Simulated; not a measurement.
Crystal: PbO₂, fluorite type, 3 atoms in the cell.

Computed with a development build, r²SCAN, all-electron LAPW, point nucleus.

k-mesh 11×11×11 Γ-centred; Fermi–Dirac smearing of 0.1 eV; no spin polarisation; no spin–orbit coupling.

```tsv
V (Å³/atom)	a (Å)	E − E(min) (meV/atom)	P (GPa)
12.146	5.2626	6.89	5.71
12.542	5.3192	0.00	0.04
12.938	5.3746	5.87	-4.63
13.334	5.4289	22.22	-8.46
13.730	5.4821	47.13	-11.59
```

(1) Fit a third-order Birch–Murnaghan equation of state to the energies.

Results:

(1) V₀ = 12.544 Å³/atom (a₀ = 5.320 Å), B₀ = 163 GPa, B₀′ = 5.27.

This cubic structure is a model: it isn't the usual form of the substance at ambient conditions, and such phases are metastable or hypothetical. Spin–orbit coupling is left out, which matters for 6p elements such as Tl, Pb and Bi.
